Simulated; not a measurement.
Suppose LuF₃ takes space group P6/mmm (No. 191), with Lu on 1b; F on 3f.

Computed with DFT PBE, scalar-relativistic, plane waves, PAW. Cutoff 420 eV, Γ-centred mesh, Gaussian smearing, no spin polarisation.

Energies over the elements count from the elements' standard structures at the same level (F₂ as a molecule), with no fitted energy shifts.

Task: Which cell and coordinates does it relax to?

Result:

Space group P6/mmm (No. 191). a = 4.372 Å, b = 4.372 Å, c = 2.917 Å, α = 90.00°, β = 90.00°, γ = 120.00°
```tsv
atom	site	symmetry	x	y	z
Lu	1b	6/mmm	0.0000	0.0000	0.5000
F	3f	mmm	0.5000	0.0000	0.0000
```

Lu is surrounded by 12 F at 2.63 Å and 2 Lu at 2.92 Å; F is surrounded by 4 F at 2.19 Å and 4 Lu at 2.63 Å. Another local minimum with the same sites may exist.

Task: And its energy and gap?

Result: The formation energy is −2.40 eV/atom. The gap on the 12×12×16 mesh of the 4-atom cell is 0 eV (a metal).

The last run used Gaussian smearing of 0.10 eV. Symmetry constrained the relaxation, so the result can be a saddle point. Another cell of LuF3 relaxed alike, in P2_1/m, lies 1.58 eV/atom lower, so this cell isn't the stable form at this level.

Wall-clock times, where recorded: PBE single point (4 atoms), 3 s; PBE cell relaxation (4 runs, 4 to 8 atoms), 12 to 96 s each. They ran on one thread of Arm Neoverse V1. This isn't a like-for-like benchmark. The hosts were shared, so the times are rough. The program was a development build.
